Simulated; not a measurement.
49Ti nuclear quadrupole resonance in TiGe₂ at a changed volume

Cell: an entry of the Crystallography Open Database (COD), relaxed with PBE at fixed cell and then changed (volume scaled by 1.02, ions relaxed).

Space group Fddd:1 (No. 70); a = 5.0633, b = 8.6509, c = 8.9227 Å.

| site | Wyckoff | site symmetry | x | y | z |
| --- | --- | --- | --- | --- | --- |
| Ti | 8a | 222 | 0.0000 | 0.0000 | 0.0000 |
| Ge | 16g | ..2 | 0.5000 | 0.5000 | 0.6700 |

One atom of each set is listed; the run and its k-mesh use a cell of 6 atoms with edges of 6.21, 5.13, 5.01 Å.

Computed with an electronic-structure code: DFT, PBE, plane waves and PAW, scalar-relativistic, 420 eV cutoff, Γ-centred 12×12×12 k-points, Fermi–Dirac smearing 0.05 eV.

49Ti: I = 7/2, Q = 247.0 mb (year-2017 value). Static lattice, zero field.

(1) The simulated lines lie at 2.53, 2.80, 3.98, 5.33 MHz. What are |C_Q|, η and |V_zz| at Ti?

Results:

(1) For I = 7/2 and η = 0 the lines are |C_Q|/14 times 1, 2 and 3; η shifts the lowest up most. At large η the states mix, and weaker lines appear at sums of the main ones; lines under 5 % of the strongest are left out. Here |C_Q| = 19.5 MHz, η = 0.67 and |V_zz| = 3.26 × 10²¹ V/m². The calculation gives V_zz negative; the lines don't show the sign. The site has 10 Ge at 2.61–2.95 Å.

With no gap above 0.1 eV, as in a metal, the gradients converge slowly in k; expect changes of a tenth or more on a denser mesh.

Run time: the run behind this (6 atoms in its input) took 2 min of wall time on one thread of Intel Xeon Platinum 8488C (Sapphire Rapids), with a peak memory of 1.4 GiB. The command was `dft run input.yaml --threads 1 --pin off --max-ram 3072MiB --backend cpu --events-out ev --progress --plain --runs-dir out`. The host was shared with other jobs. The program was a development build.
